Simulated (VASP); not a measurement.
# NaI: excitons by G0W0 and the Bethe-Salpeter equation

NaI, Fm-3m (no. 225), 2 atoms in the cell.

| Spin-orbit coupling | First bright excitation (eV) | Direct quasiparticle gap on the mesh (eV) | Direct Kohn-Sham gap on the mesh (eV) | Time (s) |
|---|---|---|---|---|
| no | 4.61 | 5.46 | 3.64 | 29 |
| yes | 4.27 | 5.11 | 3.30 | 161 |

Limits: The 4×4×4 mesh is coarse for a spectrum: peaks stand apart that a denser mesh merges, and ε at zero frequency comes out too high; row 1: spin-orbit coupling is left out, which can matter with atoms this heavy; bands, mesh and cutoff of the G0W0 step are small, so absolute energies aren't converged; row 1: the pairs hold 4 valence and 4 conduction bands, and what lies beyond is missing from ε; the run without spin-orbit coupling holds singlets alone, the other one triplet-like states too; the excitation given is the first strong one; on so coarse a mesh the pull between electron and hole comes out too strong, so excitations lie too far below the gap.

## Input of the first row

INCAR.step1:
```
SYSTEM = NaI
  EDIFF = 1E-8
  ENCUT = 380
  ISMEAR = 0
  KPAR = 4
  LASPH = .TRUE.
  LCHARG = .FALSE.
  LWAVE = .TRUE.
  PREC = Accurate
  SIGMA = 0.02
```

INCAR.step2, as INCAR.step1 but for:
```
- EDIFF = 1E-8
+ ALGO = Exact
+ EDIFF = 1E-7
+ ISTART = 1
+ LOPTICS = .TRUE.
+ NBANDS = 40
+ NEDOS = 2000
+ NELM = 1
```

INCAR.step3:
```
SYSTEM = NaI
  ALGO = EVGW0
  ENCUT = 380
  ENCUTGW = 100
  ISMEAR = 0
  ISTART = 1
  KPAR = 4
  LASPH = .TRUE.
  LCHARG = .FALSE.
  LWAVE = .TRUE.
  NBANDS = 40
  NBANDSGW = 24
  NELMGW = 1
  NOMEGA = 96
  OMEGAMAX = 30
  PREC = Accurate
  PRECFOCK = Fast
  SIGMA = 0.02
```

INCAR.step4:
```
SYSTEM = NaI
  ALGO = BSE
  ANTIRES = 0
  CSHIFT = 0.15
  ENCUT = 380
  ENCUTGW = 100
  IBSE = 2
  ISMEAR = 0
  ISTART = 1
  KPAR = 4
  LASPH = .TRUE.
  LCHARG = .FALSE.
  LWAVE = .FALSE.
  NBANDS = 40
  NBANDSO = 4
  NBANDSV = 4
  NBSEEIG = 4
  NOMEGA = 1000
  OMEGAMAX = 25
  PREC = Accurate
  PRECFOCK = Fast
  SIGMA = 0.02
```

KPOINTS:
```
k-points
0
Gamma
  4 4 4
```

POSCAR:
```
NaI
1.0
    0.0000000000      3.2364000000      3.2364000000
    3.2364000000      0.0000000000      3.2364000000
    3.2364000000      3.2364000000      0.0000000000
I Na
1 1
Direct
    0.5000000000      0.5000000000      0.5000000000
    0.0000000000      0.0000000000      0.0000000000
```

Commands (each step's output is kept before the next begins):
```
cat potpaw_PBE.64/I_GW/POTCAR potpaw_PBE.64/Na_sv_GW/POTCAR > POTCAR
cp INCAR.step1 INCAR
mpirun -np 4 vasp_std > vasp.out
cp INCAR.step2 INCAR
mpirun -np 4 vasp_std > vasp.out
cp INCAR.step3 INCAR
mpirun -np 4 vasp_std > vasp.out
cp INCAR.step4 INCAR
mpirun -np 4 vasp_std > vasp.out
```

VASP 6.6.1 took 29 s on 4 cores (Intel Xeon Platinum 8375C @ 2.90GHz (Ice Lake)), a shared host.
